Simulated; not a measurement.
This input was given to a development build:

```json
{
 "crystal": {"lattice": [[0.0, 2.6938618, 2.6938618], [2.6938618, 0.0, 2.6938618], [2.6938618, 2.6938618, 0.0]], "atoms": [{"symbol": "Hg", "position": [0, 0, 0]}, {"symbol": "F", "position": [0.265, 0.25, 0.24]}, {"symbol": "F", "position": [0.77136069, 0.79003257, 0.76658205]}]},
 "basis": {"precision": "f64", "xc_grid": 2},
 "kpoints": {"mp_grid": {"grid": [1, 1, 1], "shift": [0.5, 0.5, 0.5]}},
 "hamiltonian": {"xc": "pbe", "dispersion": "none", "pseudopotentials": {"kind": "nc"}},
 "magnetization": {"spin_polarized": false},
 "scf": {"lower_state_search": "off", "max_iter": 200, "occupations": {"method": "fixed"}, "convergence": {"dr2_threshold": "1e-10 eV"}},
 "output": {"eigenvalues": true, "active_space": {"bands": ["v11", "v1"], "virtuals_per_pair": 30, "interaction": "periodic"}}
}
```

The input is rewritten from the run's settings.

Problem. The program stopped without a result. What is wrong?

Solution. Active-space Hamiltonians are refused on norm-conserving files that carry a model core charge. The cure is PAW or all-electron datasets, or files without a model core.
